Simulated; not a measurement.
The calculation used DFT PBE, scalar-relativistic, plane waves, PAW, and for the lanthanide a 4f-in-core norm-conserving potential. All cells share a 690 eV cutoff and Γ-centred k meshes spaced at most about 0.3 Å⁻¹ (2π included). No spin polarisation.

Formation energies are uncorrected and refer to the elements' standard structures at the same level (F₂ as a molecule).

These are static total energies at zero pressure. Only the structures computed here compete, so a lower one can exist. Kohn–Sham gaps at this level usually fall short of measured ones.

A search for TmInF4 gave 6 distinct relaxed structures. Coordination counts F atoms around In and Tm (those within 1.25 times the shortest such distance or 1.15 times the sum of covalent radii, 1.27 where that leaves under three; a plus sign parts nearer from farther groups; the shortest distance is added where it exceeds 1.18 times the sum of covalent radii). Cells relaxed within their symmetry can be saddle points.

Q: What is the best candidate for TmInF4?

A: The one with space group C2 (No. 5), reached from: NbBiO4 type (C2). It has a = 6.065 Å, b = 6.087 Å, c = 7.339 Å, β = 97.0°, 22.4 Å³/atom, a gap of 3.34 eV on the mesh. Around Tm lie 6 F at 2.13–2.16 Å; around In lie 2 F at 2.34 Å; around F on its first site lie 2 Tm at 2.14–2.16 Å; around F on its second site lie 1 Tm at 2.13 Å and 1 In at 2.34 Å. Its energy over the elements is −3.307 eV/atom. Whether it is stable depends on the other phases of the system, which aren't compared here. An observed structure of this formula, if there is one, may be missing.

```cif
data_structure
_symmetry_space_group_name_H-M 'C2'
_symmetry_Int_Tables_number 5
_cell_length_a 6.0653
_cell_length_b 6.0865
_cell_length_c 7.3391
_cell_angle_alpha 90.000
_cell_angle_beta 96.974
_cell_angle_gamma 90.000
_cell_volume 268.93
loop_
_atom_site_label
_atom_site_type_symbol
_atom_site_symmetry_multiplicity
_atom_site_Wyckoff_symbol
_atom_site_fract_x
_atom_site_fract_y
_atom_site_fract_z
_atom_site_occupancy
Tm1 Tm 2 a 0.50000 0.51385 0.00000 1
In1 In 2 b 0.50000 0.21259 0.50000 1
F1 F 4 c 0.24905 0.76165 0.99396 1
F2 F 4 c 0.04355 0.99602 0.29218 1
```

Q: How much higher is the R-3m structure with 16.9 Å³/atom and coordination Tm 2+6, In 6+2 from 2.8 Å (reached from: random cell)?

A: 33 meV/atom. Its gap on the mesh is 2.92 eV.

Q: How much higher is the P6/mmm structure with 20.4 Å³/atom and coordination Tm 8, In 2 (reached from: random cell)?

A: 150 meV/atom. Its gap on the mesh is 0.75 eV.

Some types were kept out of the candidates beforehand, so the set may lack a known form.

The lanthanide is trivalent by construction, without f bands, f moments or other valences. The reference runs of the other elements, and any phases without the lanthanide, used 420 eV, which shifts energies against them by under 10 meV/atom. The lanthanide's reference is the lowest of its hcp, dhcp and fcc cells.
